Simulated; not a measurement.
## Lattice vibrations of ScS at Γ

All numbers below come from DFT PBE, scalar-relativistic, plane waves, PAW. Plane waves to 420 eV; Γ-centred k mesh 18×18×18; Fermi-Dirac smearing of 0.15 eV. No spin polarisation. Phonons by linear response, acoustic sum rule imposed.

The cell, relaxed at this level:
```xyz
2
Lattice="0.0000 2.6109 2.6109 2.6109 0.0000 2.6109 2.6109 2.6109 0.0000" Properties=species:S:1:pos:R:3 pbc="T T T"
Sc    2.6109    2.6109    2.6109
S     0.0000    0.0000    0.0000
```

It comes from a database structure that was distorted and then relaxed. In a metal, frequencies depend on the k mesh and the smearing, soft modes most.

Optical modes at Γ:
| frequency (meV) | degeneracy |
| --- | --- |
| 37.0 | 3 |

All 3 optical modes at Γ are real: no displacement of atoms at fixed cell lowers the energy to second order. Strains and modes at other wave vectors aren't tested by this run.

The PBE phonon run behind this took 2.2 min of wall time on one thread of AMD EPYC (Zen 3), with a peak memory of 1 GiB. The host was shared, so the time is rough. The program was a development build.
